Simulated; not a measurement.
The calculation used DFT PBE, scalar-relativistic, plane waves, PAW, and for the lanthanide a 4f-in-core norm-conserving potential. All cells share a 690 eV cutoff and Γ-centred k meshes spaced at most about 0.3 Å⁻¹ (about 0.25 or finer for metals, 2π included). No spin polarisation.

Each guess is relaxed in cell and atoms at zero pressure, on a coarse mesh first where it starts far from rest and then on a converged one. The steps can't lower the symmetry of the start, but it can rise. Energies are static (0 K, no zero-point motion).

Two unrelaxed guesses for Tm2Ta:

A.

```
CELL_PARAMETERS angstrom
0.00000 3.23512 3.23512
3.23512 0.00000 3.23512
3.23512 3.23512 0.00000
ATOMIC_POSITIONS crystal
Tm 0.00000 0.00000 0.00000
Tm 0.25000 0.25000 0.25000
Ta 0.75000 0.75000 0.75000
```

B.

```
CELL_PARAMETERS angstrom
0.00000 3.91108 3.91108
3.91108 0.00000 3.91108
3.91108 3.91108 0.00000
ATOMIC_POSITIONS crystal
Tm 0.62500 0.12500 0.62500
Tm 0.62500 0.62500 0.12500
Tm 0.12500 0.62500 0.62500
Tm 0.62500 0.62500 0.62500
Ta 0.25000 0.25000 0.25000
Ta 0.00000 0.00000 0.00000
```

Task: Where do they end, and which end is lower?

Result: B ends lower, by 0.37 eV/atom. A: F-43m at 22.6 Å³/atom → F-43m at 28.4 Å³/atom; B: Fd-3m at 19.9 Å³/atom → Fd-3m (cubic Laves (C15) type) at 24.2 Å³/atom. Counting all near atoms (those within 1.25 times the shortest distance at each site; a plus sign parts nearer from farther groups; a slash parts the counts of unlike sites), the end of A has Tm 8/4+6, Ta 4+6 and the end of B has Tm 6+6, Ta 16. End of A. Conventional cell: a = 6.988 Å. Tm on its first site is surrounded by 4 Ta at 3.03 Å and 4 Tm at 3.03 Å; Tm on its second site has 4 Tm at 3.03 Å and 6 Ta at 3.49 Å; around Ta lie 4 Tm at 3.03 Å and 6 Tm at 3.49 Å. End of B. Conventional cell: a = 8.345 Å. Tm has 6 Tm at 2.95 Å and 6 Ta at 3.46 Å; around Ta lie 12 Tm at 3.46 Å and 4 Ta at 3.61 Å.

Ends held by symmetry can be saddle points. Neither end is the lowest form computed: that has space group R-3m (No. 166) and lies 0.61 eV/atom below the better end. Even the lowest of the cells shown lies +0.92 eV/atom against the elements. These runs have no spin–orbit coupling, which can matter for Ta. Some candidate types were left out of the draw beforehand, so a known form may be missing.

The lanthanide is trivalent by construction, without f bands, f moments or other valences. The reference runs of the other elements, and any phases without the lanthanide, used 420 eV, which shifts energies against them by under 10 meV/atom. The lanthanide's reference is the lowest of its hcp, dhcp and fcc cells.
